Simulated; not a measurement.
# Notes on LiLaP

```
P La Li
1.0
     7.55334   -0.02681   -0.02865
    -0.01583    4.59835   -0.05483
    -0.03012   -0.09763    8.03519
P La Li
4 4 4
Direct
  0.23307 0.27477 0.43323
  0.19171 0.66166 0.93595
  0.77120 0.26908 0.09793
  0.73721 0.77311 0.57380
  0.01944 0.21038 0.72386
  0.49881 0.78038 0.22658
  0.47803 0.29026 0.75779
  0.97984 0.70564 0.27590
  0.15299 0.29774 0.03453
  0.30264 0.73175 0.58387
  0.62682 0.32600 0.44387
  0.83773 0.80681 0.88294
```

Single point with r2SCAN, no spin polarisation. Cutoff 500 eV, PAW datasets, 3×4×3 (shifted by 0, 0.5, 0.5 steps) k mesh, fermi-dirac filling (width 0.1228 eV).

What is the formation energy?

-0.82 eV an atom against the elements' usual phases (free molecules for gases, crystals otherwise, with no correction for O₂ or N₂), so it is bound against them; other compounds may still compete. Relaxing would lower it.

What does the stress say?

The pressure is -2.6 GPa (compression positive), so with the atoms held at these fractions the cell would first shrink; the forces are large, so a full relaxation may end otherwise. The principal stresses -4.9, -3.0, 0.2 GPa differ, so its shape would change too.

Which atom feels the largest force, and which way?

The largest is on P2: 5.47 eV/Å, components (1.33, 4.85, -2.15). It makes 174° with the line to a nearest neighbour, Li9 at 1.89 Å, pointing away from it.

Metal or insulator?

It is a metal, with about 6.1 states/eV a cell as the mean within 0.25 eV of the Fermi level, mostly La d (76 %).

Give the Bader charges.

Bader charges in e: Li +0.83 to +0.86, La +1.14 to +1.47, P -2.19 to -2.05. In the mean La gives up most and P takes most.

Origin: a cell with some sites substituted, so it need not be a known compound. Caveats: the k mesh is coarse if the cell is a metal; atoms or cell far from equilibrium; f levels without a U or exact exchange are poorly placed.

Run time, from a saved density: 2.9 min on 2 threads of Arm Neoverse N1 (shared host), peak memory 1.1 GiB. The time holds forces, stress, Bader, DOS, ELF.
